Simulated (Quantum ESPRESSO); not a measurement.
# Near-edge structure at the B K edge of BN (Qingsongite, F-43m), part 2 of 4

What does one-electron theory with a core hole give for the B K edge of BN (Qingsongite, F-43m)?

Quantum ESPRESSO 7.5; X-ray absorption near-edge structure, plane-wave PAW LDA, one-electron final states by a Lanczos continued fraction.

So far. Step 2 (Ground state of the crystal): The mesh shows a gap of 4.45 eV, so the hole is first treated in a charged cell, without the excited electron. Step 3 (Spectrum without a core hole, B atom 2): Main maxima below 24 eV (height): 6.6 eV (2.20), 10.3 eV (2.02), 11.9 eV (1.86), 15.0 eV (0.68), 17.8 eV (0.45) and 22.0 eV (3.56). A K edge sees empty p states; a tetrahedral site has σ* states alone, so there is no π* peak.

## Step 6: The atom with a core hole

Level of this step: all-electron atom with a core hole and its PAW potential, LDA, scalar-relativistic (Quantum ESPRESSO).

The final state has one core electron fewer, so a PAW data set is made for an atom with that hole.

Input file B.lda-n-kjpaw-1sch.ld1.in:

```
&input
   title='B', zed=5., rel=1, iswitch=3, dft='PZ',
   config='1s1 2s2 2p1'
/
&inputp
   file_pseudopw='B.lda-n-kjpaw-1sch.UPF', author='',
   lpaw=.true.,
   pseudotype=3,
   lloc=-1,
   rcloc=1.2,
   which_augfun='PSQ',
   rmatch_augfun_nc=.true.,
   nlcc=.true.,
   new_core_ps=.true.,
   rcore=0.9,
   tm=.true.,
   zval=4,
   lgipaw_reconstruction=.true., use_paw_as_gipaw=.true.
/
4
2S  1  0  2.00  0.00  1.00  1.20  0.0
2S  1  0  0.00  3.00  1.00  1.20  0.0
2P  2  1  1.00  0.00  1.00  1.40  0.0
2P  2  1  0.00  1.50  1.00  1.40  0.0
```

Command:

```
> ld1.x < B.lda-n-kjpaw-1sch.ld1.in > B.lda-n-kjpaw-1sch.ld1.out
```

What it wrote:

```text
     [... banner and references ...]
PAW data will be used for GIPAW calculation
     --------------------------- All-electron run ----------------------------

     B
     scalar relativistic calculation

     atomic number is  5.00
     dft =PZ   lsd =0 sic =0 latt =0  beta=0.20 tr2=1.0E-14
     Exchange-correlation= PZ
                           (   1   1   0   0   0   0   0)
     mesh =1059 r(mesh) = 101.04461 a.u. xmin = -7.00 dx = 0.01250
     1 Ry =  13.60569312 eV, c = 137.03599908

     n l     nl                  e(Ry)          e(Ha)          e(eV)
     1 0     1S 1( 1.00)       -17.0535        -8.5268      -232.0250
     2 0     2S 1( 2.00)        -1.7293        -0.8647       -23.5289
     2 1     2P 1( 1.00)        -1.3076        -0.6538       -17.7905

     final scf error:  4.4E-15 reached in  26 iterations

     Etot =     -33.644647 Ry,     -16.822323 Ha,    -457.758739 eV

     Ekin =      33.384661 Ry,      16.692330 Ha,     454.221450 eV
     Encl =     -75.747312 Ry,     -37.873656 Ha,   -1030.594678 eV
     Eh   =      13.238966 Ry,       6.619483 Ha,     180.125302 eV
     Exc  =      -4.520961 Ry,      -2.260481 Ha,     -61.510813 eV

     normalization and overlap integrals

     s(1S/1S) =  1.000000  <r> =   0.3121  <r2> =    0.1312  r(max) =   0.2051
     s(1S/2S) = -0.000100
     s(2S/2S) =  1.000000  <r> =   1.5801  <r2> =    2.9664  r(max) =   1.2720
     s(2P/2P) =  1.000000  <r> =   1.4946  <r2> =    2.7870  r(max) =   1.1086

     ------------------------ End of All-electron run ------------------------

     --------------------- Generating PAW atomic setup --------------------

      Generating local potential from pseudized AE potential:
      Matching radius rcloc =   1.2000

[...]
(   1   1   0   0   0   0   0)
     mesh =1059 r(mesh) = 101.04461 a.u. xmin = -7.00 dx = 0.01250
     1 Ry =  13.60569312 eV, c = 137.03599908

     n l     nl                  e(Ry)          e(Ha)          e(eV)
[...]
final scf error:  4.4E-15 reached in  26 iterations

     Etot =     -33.644647 Ry,     -16.822323 Ha,    -457.758739 eV

     Ekin =      33.384661 Ry,      16.692330 Ha,     454.221450 eV
     Encl =     -75.747312 Ry,     -37.873656 Ha,   -1030.594678 eV
     Eh   =      13.238966 Ry,       6.619483 Ha,     180.125302 eV
     Exc  =      -4.520961 Ry,      -2.260481 Ha,     -61.510813 eV

     normalization and overlap integrals

     s(1S/1S) =  1.000000  <r> =   0.3121  <r2> =    0.1312  r(max) =   0.2051
     s(1S/2S) = -0.000100
     s(2S/2S) =  1.000000  <r> =   1.5801  <r2> =    2.9664  r(max) =   1.2720
     s(2P/2P) =  1.000000  <r> =   1.4946  <r2> =    2.7870  r(max) =   1.1086

     ------------------------ End of All-electron run ------------------------

     ---------------------- Testing the pseudopotential ----------------------

     B
     scalar relativistic calculation

     atomic number is  5.00   valence charge is  4.00
     dft = SLA  PZ   NOGX NOGC   lsd =0 sic =0 latt =0  beta=0.20 tr2=1.0E-14
     mesh =1059 r(mesh) = 101.04461 xmin = -7.00 dx = 0.01250

     n l     nl             e AE (Ry)        e PS (Ry)    De AE-PS (Ry)
     1 0     2S   1( 2.00)       -1.72934       -1.72935        0.00001
     2 1     2P   1( 1.00)       -1.30758       -1.30759        0.00001

     eps = 4.6E-15  iter =  3

     Etot =     -33.644647 Ry,     -16.822323 Ha,    -457.758739 eV
     Etotps =   -11.680804 Ry,      -5.840402 Ha,    -158.925428 eV

     Ekin =       9.799723 Ry,       4.899861 Ha,     133.332021 eV
     Encl =     -22.224941 Ry,     -11.112471 Ha,    -302.385734 eV
     Ehrt =       5.265375 Ry,       2.632687 Ha,      71.639073 eV
     Ecxc =      -4.520960 Ry,      -2.260480 Ha,     -61.510788 eV
     (Ecc =      -0.176193 Ry,      -0.088096 Ha,      -2.397224 eV)

     ---------------------- End of pseudopotential test ----------------------
```

Run time: 0.62 s. Hardware: 1 MPI rank of Arm Neoverse V2, shared host; peak memory 0.12 GiB.

## Step 7: Supercell with FCH, B atom 2

The holes are 5.1 Å apart. The excited electron is left out and a uniform background balances the charge.

Input file scf.in:

```
&control
   calculation='scf', prefix='x', pseudo_dir='../pp', outdir='tmp', tprnfor=.true.
/
&system
   ibrav=0, nat=16, ntyp=3, nbnd=36
   ecutwfc=57, ecutrho=370
   occupations='fixed'
   tot_charge=1
/
&electrons
   conv_thr=1.6e-07, electron_maxstep=120
   mixing_beta=0.5
/
ATOMIC_SPECIES
N 1.0 N.lda-n-kjpaw.UPF
Bh 1.0 B.lda-n-kjpaw-1sch.UPF
B 1.0 B.lda-n-kjpaw.UPF
CELL_PARAMETERS angstrom
  0.00000000 3.61500000 3.61500000
  3.61500000 0.00000000 3.61500000
  3.61500000 3.61500000 0.00000000
ATOMIC_POSITIONS crystal
N    0.37500000 0.37500000 0.37500000
N    0.37500000 0.37500000 0.87500000
N    0.37500000 0.87500000 0.37500000
N    0.87500000 0.37500000 0.37500000
N    0.37500000 0.87500000 0.87500000
N    0.87500000 0.37500000 0.87500000
N    0.87500000 0.87500000 0.37500000
N    0.87500000 0.87500000 0.87500000
Bh   0.00000000 0.00000000 0.00000000
B    0.00000000 0.00000000 0.50000000
B    0.00000000 0.50000000 0.00000000
B    0.50000000 0.00000000 0.00000000
B    0.00000000 0.50000000 0.50000000
B    0.50000000 0.00000000 0.50000000
B    0.50000000 0.50000000 0.00000000
B    0.50000000 0.50000000 0.50000000
K_POINTS automatic
4 4 4 0 0 0
```

Command:

```
> OMP_NUM_THREADS=1 mpirun --oversubscribe --bind-to none -np 8 pw.x -nk 8 -in scf.in > scf.out
```

What it wrote:

```text
     [... banner and references ...]
[banner, memory and clock lines left out]
using ibrav=0 with symmetry is DISCOURAGED, use correct ibrav instead

     G-vector sticks info

     bravais-lattice index     =            0
     lattice parameter (alat)  =       9.6610  a.u.
     unit-cell volume          =     637.6047 (a.u.)^3
     number of atoms/cell      =           16
     number of atomic types    =            3
     number of electrons       =        64.00
     number of Kohn-Sham states=           36
     kinetic-energy cutoff     =      57.0000  Ry
     charge density cutoff     =     370.0000  Ry
     scf convergence threshold =      1.6E-07
     mixing beta               =       0.5000
     number of iterations used =            8  plain     mixing
     Exchange-correlation= SLA  PZ   NOGX NOGC
                           (   1   1   0   0   0   0   0)

     celldm(1)=   9.661002  celldm(2)=   0.000000  celldm(3)=   0.000000
     celldm(4)=   0.000000  celldm(5)=   0.000000  celldm(6)=   0.000000

     crystal axes: (cart. coord. in units of alat)
               a(1) = (   0.000000   0.707107   0.707107 )
               a(2) = (   0.707107   0.000000   0.707107 )
               a(3) = (   0.707107   0.707107   0.000000 )

     reciprocal axes: (cart. coord. in units 2 pi/alat)
               b(1) = ( -0.707107  0.707107  0.707107 )
               b(2) = (  0.707107 -0.707107  0.707107 )
               b(3) = (  0.707107  0.707107 -0.707107 )

     ../pp/N.lda-n-kjpaw.UPF
     Pseudo is Projector augmented-wave + core cor, Zval =  5.0
     Shape of augmentation charge: PSQ
     Using radial grid of 1085 points,  4 beta functions with:
                l(1) =   0
[...]
total energy              =    -311.97088720 Ry
     estimated scf accuracy    <       0.00000117 Ry

     iteration #  9     ecut=    57.00 Ry     beta= 0.50
     Davidson diagonalization with overlap
     ethr =  1.83E-09,  avg # of iterations =  2.1

     negative rho (up, down):  4.642E-05 0.000E+00

     End of self-consistent calculation

          k = 0.0000 0.0000 0.0000 (  4645 PWs)   bands (ev):

    -9.4380  -5.2184  -5.2184  -5.2184  -5.0954  -3.3627  -3.3627  -3.3627
    -1.0195   0.1505   0.1505   0.1505   2.0012   2.1303   2.1303   5.2602
     5.2602   5.2602   6.0329   6.0329   6.0329   8.4703   8.4703   8.4703
     9.0467   9.0467   9.0852   9.0852   9.0852  11.0086  11.0086  11.0086
    15.0531  15.0531  15.0531  17.6132

     [... bands of 7 further k-points ...]

     highest occupied, lowest unoccupied level (ev):    11.0086   15.0531

!    total energy              =    -311.97088752 Ry
     total all-electron energy =     -1252.601521 Ry
     estimated scf accuracy    <       0.00000008 Ry

     The total energy is the sum of the following terms:
     one-electron contribution =      39.26007399 Ry
     hartree contribution      =      28.57076581 Ry
     xc contribution           =     -70.34393977 Ry
     ewald contribution        =    -216.26266117 Ry
     one-center paw contrib.   =     -93.19512639 Ry

     convergence has been achieved in   9 iterations

     negative rho (up, down):  4.642E-05 0.000E+00

     Forces acting on atoms (cartesian axes, Ry/au):

     atom    1 type  1   force =     0.00135892    0.00135892    0.00135892
     atom    2 type  1   force =    -0.00135892   -0.00135892    0.00135892
     atom    3 type  1   force =    -0.00135892    0.00135892   -0.00135892
[...]
atom   15 type  3   force =     0.00000000   -0.00000000   -0.05454311
     atom   16 type  3   force =    -0.00000000   -0.00000000    0.00000000

     Total force =     0.173786     Total SCF correction =     0.000107

     XML data file, charge density, pseudopotentials, collected wavefunctions
```

The job ended after 5.2 s (8 MPI ranks; peak memory 0.11 GiB).

Energy with the hole: -17042.512 eV, cores included.

## Step 8: Spectrum with FCH, B atom 2

The Lanczos recursion gives the spectrum without computing empty bands; each polarisation needs a run of its own on the full k mesh. xe0 is set between filled and empty states, and states below it are cut. The file of filecore holds the core orbital, taken from the hole-free data set.

Input file xspectra.in:

```
&input_xspectra
   calculation='xanes_dipole', edge='K'
   prefix='x', outdir='tmp', xiabs=2, xe0=13.0308
   xonly_plot=.false., x_save_file='xanes.sav'
   xniter=3000, xcheck_conv=20, xerror=0.005
   xcoordcrys=.false., xepsilon(1)=1, xepsilon(2)=0, xepsilon(3)=0
/
&plot
   xnepoint=413, xemin=-10, xemax=45, terminator=.true., cut_occ_states=.true.
   xgamma=0.4
/
&pseudos
   filecore='../B.wfc'
/
&cut_occ
   cut_desmooth=0.1, cut_stepl=0.05, cut_stepu=0.05, cut_ierror=1e-5
/
6 6 6 0 0 0
```

Command:

```
> OMP_NUM_THREADS=1 mpirun --oversubscribe --bind-to none -np 8 xspectra.x -nk 8 -in xspectra.in > xspectra.out
```

What it wrote:

```text
     [... banner and references ...]
Reading input_file

     calculation: xanes_dipole

     xepsilon  [cartesian coordinates]:   1.000000   0.000000   0.000000

     xonly_plot: FALSE
        => complete calculation: Lanczos + spectrum plot

     filecore (core-wavefunction file): ../B.wfc

     main plot parameters:
        cut_occ_states: TRUE
        gamma_mode:  constant
        -> using xgamma [eV]:  0.40
        xemin [eV]: -10.00
        xemax [eV]:  45.00
        xnepoint:  413
        xe0 [eV]:  13.030800 (energy zero read in input file)

     WARNING: variable ef_r is obsolete

                      Reading SCF save directory: x.save

     tmp/x.save/

     Exchange-correlation= PZ
                           (   1   1   0   0   0   0   0)

     G-vector sticks info

     negative rho (up, down):  4.642E-05 0.000E+00

                           Getting the Fermi energy

     From SCF save directory:
        ehomo [eV]:   11.0086 (highest occupied level)
        elumo [eV]:   15.0531 (lowest occupied level)
        ef    [eV]:   11.0086

     -> ef (in eV) will be written in x_save_file

                           Energy zero of the spectrum

     -> ef will NOT be used as energy zero of the spectrum
       (because xe0 read in input file)

     G-vector sticks info

     bravais-lattice index     =            0
     lattice parameter (alat)  =       9.6610  a.u.
     unit-cell volume          =     637.6047 (a.u.)^3
     number of atoms/cell      =           16
     number of atomic types    =            3
     number of electrons       =        64.00
     number of Kohn-Sham states=           36
     kinetic-energy cutoff     =      57.0000  Ry
     charge density cutoff     =     370.0000  Ry
     Exchange-correlation= PZ
                           (   1   1   0   0   0   0   0)

     celldm(1)=   9.661002  celldm(2)=   0.000000  celldm(3)=   0.000000
     celldm(4)=   0.000000  celldm(5)=   0.000000  celldm(6)=   0.000000

     crystal axes: (cart. coord. in units of alat)
               a(1) = (   0.000000   0.707107   0.707107 )
               a(2) = (   0.707107   0.000000   0.707107 )
               a(3) = (   0.707107   0.707107   0.000000 )

     reciprocal axes: (cart. coord. in units 2 pi/alat)
               b(1) = ( -0.707107  0.707107  0.707107 )
               b(2) = (  0.707107 -0.707107  0.707107 )
               b(3) = (  0.707107  0.707107 -0.707107 )

     ../pp/N.lda-n-kjpaw.UPF
     Pseudo is Projector augmented-wave + core cor, Zval =  5.0
     Shape of augmentation charge: PSQ
     Using radial grid of 1085 points,  4 beta functions with:
                l(1) =   0
                l(2) =   0
                l(3) =   1
                l(4) =   1
     Q(r) pseudized with 0 coefficients

     ../pp/B.lda-n-kjpaw-1sch.UPF
     Pseudo is Projector augmented-wave + core cor, Zval =  4.0
     Shape of augmentation charge: PSQ
     Using radial grid of 1059 points,  4 beta functions with:
                l(1) =   0
[...]
Q(r) pseudized with 0 coefficients

     ../pp/B.lda-n-kjpaw.UPF
     Pseudo is Projector augmented-wave + core cor, Zval =  3.0
     Shape of augmentation charge: PSQ
     Using radial grid of 1059 points,  4 beta functions with:
[...]
l(2) =   0
                l(3) =   1
                l(4) =   1
     Q(r) pseudized with 0 coefficients

     atomic species   valence    mass     pseudopotential
     N                 5.00     1.00000     N ( 1.00)
     Bh                4.00     1.00000     B ( 1.00)
     B                 3.00     1.00000     B ( 1.00)

     24 Sym. Ops. (no inversion) found

   Cartesian axes

     site n.     atom                  positions (alat units)
         1        N      tau(   1) = (   0.5303301   0.5303301   0.5303301  )
         2        N      tau(   2) = (   0.8838835   0.8838835   0.5303301  )
         3        N      tau(   3) = (   0.8838835   0.5303301   0.8838835  )
[...]
13        B      tau(  13) = (   0.7071068   0.3535534   0.3535534  )
        14        B      tau(  14) = (   0.3535534   0.7071068   0.3535534  )
        15        B      tau(  15) = (   0.3535534   0.3535534   0.7071068  )
        16        B      tau(  16) = (   0.7071068   0.7071068   0.7071068  )

     number of k points=   216

     Number of k-points >= 100: set verbosity='high' to print them.

     Dense  grid:    76753 G-vectors     FFT dimensions: (  60,  60,  60)

     Smooth grid:    37117 G-vectors     FFT dimensions: (  48,  48,  48)

     The potential is recalculated from file :
     tmp/x.save/charge-density

     negative rho (up, down):  4.642E-05 0.000E+00
     Starting wfcs are   64 atomic wfcs
     Checking if some PAW data can be deallocated...

               Reading core wavefunction file for the absorbing atom

     ../B.wfc successfully read

                              Attributing the PAW radii
                     for the absorbing atom [units: Bohr radius]

        PAW proj 1: r_paw(l= 0)= 1.80  (1.5*r_cut)
        PAW proj 2: r_paw(l= 0)= 1.80  (1.5*r_cut)
        PAW proj 3: r_paw(l= 1)= 2.10  (1.5*r_cut)
        PAW proj 4: r_paw(l= 1)= 2.10  (1.5*r_cut)

        NB: The calculation will not necessary use all these r_paw values.
            - For a edge in the electric-dipole approximation,
              only the r_paw(l=1) values are used.
            - For a K edge in the electric-quadrupole approximation,
              only the r_paw(l=2) values are used.

            - For a L2 or L3 edge in the electric-quadrupole approximation,

              all projectors (s, p and d) are used.

                          Starting XANES calculation
                     in the electric dipole approximation

     Method of calculation based on the Lanczos recursion algorithm
        - STEP 1: Construction of a kpoint-dependent Lanczos basis,
          in which the Hamiltonian is tridiagonal (each 'iter'
          corresponds to the calculation of one more Lanczos vector)
        - STEP 2: Calculation of the cross-section as a continued fraction
          averaged over the k-points.

     ... Begin STEP 1 ...

        Radial transition matrix element(s) used in the calculation of the
        initial vector of the Lanczos basis (|tilde{phi}_abs> normalized)
        | For PAW proj. (l=1) #1: radial matrix element =   0.300745362
        | For PAW proj. (l=1) #2: radial matrix element =   0.371558985

NB: the    27 k-point are not all listed below because npool=  8
        |-------------------------------------------------------------
        ! k-point #     1:  ( 0.0000,  0.0000,  0.0000),  0.0093,   1
        |-------------------------------------------------------------
 okvan= T
        |   Norm of the initial Lanczos vector: 0.20578185E+00
        |   Estimated error at iter     20:   1.00469368
        |   Estimated error at iter     40:   0.65273228
        |   Estimated error at iter     60:   0.51569208
        |   Estimated error at iter     80:   0.34901219
        |   Estimated error at iter    100:   0.19312537
[...]
!   => CONVERGED at iter    140 with error=  0.00314064
        |-------------------------------------------------------------
        ! k-point #     2:  ( 0.1179,  0.1179, -0.1179),  0.0093,   1
        |-------------------------------------------------------------
 okvan= T
        |   Norm of the initial Lanczos vector: 0.20578209E+00
[...]
!   => CONVERGED at iter    280 with error=  0.00410025
        |-------------------------------------------------------------
     [... 24 further k-points ...]
        ! k-point #    27:  ( 0.7071, -0.2357,  0.2357),  0.0093,   1
        |-------------------------------------------------------------
 okvan= T
        |   Norm of the initial Lanczos vector: 0.20578118E+00
[...]
|   Estimated error at iter    240:   0.02455250
        |   Estimated error at iter    260:   0.02229222
        |   Estimated error at iter    280:   0.01246028
        !   => CONVERGED at iter    300 with error=  0.00363784

     Results of STEP 1 successfully written in x_save_file
     x_save_file name:
     ->  xanes.sav
     x_save_file version:  2

     ... End STEP 1 ...

     ... Begin STEP 2 ...

     The spectrum is calculated using the following parameters:
        xe0 [eV]:   13.0308
        the occupied states are elimintate from the spectrum
        xemin [eV]: -10.00
        xemax [eV]:  45.00
        xnepoint:  413
        constant broadening parameter [eV]:    0.400
        Core level energy [eV]:  -188.0
         (from electron binding energy of neutral atoms in X-ray data booklet)

     Cross-section successfully written in xanes.dat

     ... End STEP 2 ...

                                END JOB XSpectra
```

Elapsed: 56 s, on 8 MPI ranks; peak memory 0.09 GiB.

The B K spectrum, B atom 2, full core hole (charged cell) (energy from the lowest empty level; intensity scaled to a mean of 1 over the first 20 eV; the points at xe0, where the cut of filled states can leave a spike, are interpolated):

```csv
E (eV),intensity
-2.0,0.09
-1.4,0.12
-0.8,0.18
-0.2,0.32
0.4,0.74
1.0,1.60
1.6,2.51
2.2,2.04
2.8,2.39
3.4,3.06
4.0,2.87
4.6,1.89
5.2,1.55
5.8,1.29
6.4,1.13
7.0,0.82
7.6,0.76
8.2,0.69
8.8,0.66
9.4,0.83
10.0,0.79
10.6,0.71
11.2,0.46
11.8,0.43
12.4,0.43
13.0,0.27
13.6,0.22
14.2,0.30
14.8,0.40
15.4,0.43
16.0,0.34
16.6,0.37
17.2,0.33
17.8,0.39
18.4,0.41
19.0,0.62
19.6,1.20
20.2,1.72
20.8,1.82
21.4,1.24
22.0,0.59
22.6,0.37
23.2,0.25
23.8,0.23
24.4,0.17
25.0,0.14
25.6,0.15
26.2,0.15
26.8,0.13
27.4,0.14
28.0,0.19
28.6,0.24
29.2,0.35
29.8,0.28
30.4,0.19
31.0,0.11
31.6,0.09
```

Main maxima below 24 eV (height): 1.6 eV (2.51), 3.6 eV (3.28), 9.6 eV (0.87), 15.2 eV (0.45) and 20.6 eV (1.92). 

The hole costs E(hole) − E(ground) = 180.18 eV, and the lowest empty level of the hole cell lies at 15.05 eV, which puts the zero at 195.23 eV. One term is added: -5.56 eV, since the hole is spin-paired here and a spin-polarised one costs that much less in the free atom (computed apart). The photon energy is then 189.67 eV. The functional and the charged cell's background leave an error in such absolute values: in the free atom LDA prices this hole 2.2 eV below PBE (computed apart), and PBE is itself good to a few eV.

(Part 2 of 4 ends here.)

[Banner, clock and machine lines of the logs are left out without a mark of their own.]

[Logs are printed without paths, hosts, clocks, repeated set-up lines and the standing remarks that a program may print on its own settings, such as how far it seeks lower states.]

[Hosts, paths, dates, database ids (printed as entryN), source tags and the programs' standing remarks are cut or masked in the printed files.]

[Lists of maxima count a maximum above −3 eV only where it reaches 4 % of the highest in the window and stands out from its surroundings by 2 % of it (1.5 % where it reaches 55 %); shoulders and weaker maxima are passed over, and of the rest the first, up to two pre-edge ones and the few strongest are named.]
